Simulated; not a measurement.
Theory: DFT PBE, scalar-relativistic, plane waves, PAW. Settings: cutoff 420 eV, Γ-centred meshes spaced at most about 0.3 Å⁻¹, and about 0.25 Å⁻¹ or finer for metals (2π included), Gaussian smearing. Spin is collinear in cells that carry moments; the others ran without spin or lost their moments.

All energies are static (0 K, no zero-point motion).

Two relaxed structures of VMoS4:

A. (parallel moments up to 0.8 μB)

```
CELL_PARAMETERS angstrom
3.18343 0.00000 0.00000
-1.59172 2.75694 0.00000
0.00000 0.00000 13.97011
ATOMIC_POSITIONS crystal
V 0.66667 0.33333 0.50000
Mo 0.33333 0.66667 0.00000
S 0.33333 0.66667 0.60645
S 0.66667 0.33333 0.11183
S 0.33333 0.66667 0.39355
S 0.66667 0.33333 0.88817
```

B. (no moments)

```
CELL_PARAMETERS angstrom
3.17697 0.00000 0.00000
-1.58848 2.75134 0.00000
0.00000 0.00000 14.89930
ATOMIC_POSITIONS crystal
V 0.00000 0.00000 0.50000
Mo 0.00000 0.00000 0.00000
S 0.33333 0.66667 0.10503
S 0.33333 0.66667 0.59934
S 0.33333 0.66667 0.40066
S 0.33333 0.66667 0.89497
```

**Question.** Which form is favoured at zero pressure, and by what margin per atom?

**Answer.** A is lower, by 8 meV/atom. A has V and Mo ordered on 2H molybdenite sites, space group P-6m2 (No. 187), 20.4 Å³/atom and no gap on its mesh; B has space group P-6m2 (No. 187), 21.7 Å³/atom and no gap. Their magnetic states differ too, which can make part of the margin. In A, V is surrounded by 6 S at 2.36 Å; around Mo lie 6 S at 2.41 Å; S on its first site is surrounded by 3 V at 2.36 Å; 1 more site not described. In B, V is surrounded by 6 S at 2.36 Å; Mo is surrounded by 6 S at 2.41 Å; S on its first site has 3 Mo at 2.41 Å; 1 more site not described. Both come from invented guesses.

The k mesh leaves some 4 meV/atom of noise in the energy of each metallic cell. No dispersion correction is applied, so the spacing and binding between layers, chains or molecules are poorly described (P-6m2 at 20.4 Å³/atom, P-6m2 at 21.7 Å³/atom), and this can change margins and order among such cells. In P-6m2 at 21.7 Å³/atom an odd number of electrons in the primitive cell allows no gap without spin; a larger cell or a magnetic state could open one. No Hubbard U is applied to the 3d shell of V. The magnetic state reached may not be the lowest. Cells relaxed within their symmetry can be saddle points. Some candidate types were left out of the draw beforehand, so a known form may be missing.
